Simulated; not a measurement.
S (atom) over the lowest of the grid places tried on the rigid (100) face of LaS, space group Fm-3m (No. 225) (last atom):

```xyz
7
Lattice="4.1594 0.0000 0.0000 0.0000 4.1594 0.0000 0.0000 0.0000 24.8823" Properties=species:S:1:pos:R:3 pbc="T T T"
La    0.0000    0.0000    8.5000
S     2.0797    2.0797    8.5000
La    2.0797    2.0797   11.4280
S     0.0000    0.0000   11.3129
La    0.0000    0.0000   14.1259
S     2.0797    2.0797   14.4620
S     2.0797    3.1196   16.2413
```

Theory: DFT PBE, scalar-relativistic, plane waves, PAW. Cutoff 420 eV; k points 7×7×1 on the computed 7-atom cell (Γ-centred); Gaussian smearing, width 0.10 eV; no spin polarisation. A dipole correction removes the field between periodic images along c.

(1) How do the energy and the force along the normal change as the adatom is moved up or down?

The slab stays rigid and the adatom is held in the plane, where a sideways force can remain, so the lowest energy shown is no adsorption minimum.

Without spin polarisation the far tail lies too high for an open-shell atom.

Spin-orbit coupling is left out, which matters for the bands of heavy elements. Spin polarisation was left out, and a magnetic state may lie lower. Some atoms are far too close here, so the PAW spheres overlap strongly and the numbers are rough.

Results:

(1) 
| height over the highest slab atom (Å) | E − E_min (eV) | F_z (eV/Å) |
| --- | --- | --- |
| 1.23 | 3.836 | 18.64 |
| 1.48 | 0.837 | 6.63 |
| 1.78 | 0.000 | 0.00 |
| 2.08 | 0.397 | -2.17 |
| 2.48 | 1.335 | -1.97 |
| 2.98 | 1.928 | -0.70 |
| 3.78 | 2.325 | -0.37 |
| 4.78 | 2.591 | -0.18 |

Wall-clock times, where recorded: PBE cell relaxation (2 atoms), 8.7 s; PBE single point (7 runs, 7 atoms), 23 to 40 s each; PBE relaxation (7 atoms), 67 s. They ran on 2 threads of Arm Neoverse V1. Launch command: `dft run input.yaml --threads 2 --pin off --max-ram 5632MiB --backend cpu --events-out ev --progress --plain --runs-dir out`. This isn't a like-for-like benchmark. The hosts were shared, and the program was a development build.
